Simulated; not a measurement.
**Structures of Al3H: which is lowest?**

Plane-wave DFT with scalar-relativistic PAW potentials, cutoff 420 eV, Γ-centred meshes chosen by cell and gap, Gaussian smearing with energies taken to zero width. Every cell was relaxed (cell and atoms) in a run of its own, within the symmetry of its start. Functional: PBE.

Relaxed structures (starts from databases or built by putting these elements on another compound's sites):
A. P6_322, 8 atoms in the computed cell, a = 5.029 Å, c = 4.779 Å; sites (symmetry × multiplicity) Al .2. × 6, H 3.2 × 2; start: built
B. Pm-3m, 4 atoms in the computed cell, a = 3.901 Å; sites (symmetry × multiplicity) Al 4/mm.m × 3, H m-3m × 1; start: built
C. Pm-3n, 8 atoms in the computed cell, a = 4.951 Å; sites (symmetry × multiplicity) Al -4m.2 × 6, H m-3. × 2; start: built

Task: Rank them by energy. Could pressure change the order?

Result:
| structure | group | E − E(lowest) (meV/atom) | V (Å³/atom) | gap on mesh (eV) |
| --- | --- | --- | --- | --- |
| A | P6_322 | 0.0 | 13.08 | 0.00 |
| B | Pm-3m | 269 | 14.84 | 0.00 |
| C | Pm-3n | 320 | 15.17 | 0.00 |

A is lowest, 269 meV/atom under B. The lowest is also the densest of these, so pressure wouldn't bring one of the others in at first order. Other structures may lie lower than all of these, and vibrations aren't counted.

Timing: 3 timed runs behind this (PBE cell relaxation; inputs of 4 to 8 atoms) needed 7.2 to 59 s of wall time each, on one thread of AMD EPYC 7B13 (Zen 3). Launch command: `dft run input.yaml --threads 1 --pin off --max-ram 2560MiB --backend cpu --events-out ev --progress --plain --runs-dir out`. The hosts were shared with other jobs. The program was a development build.
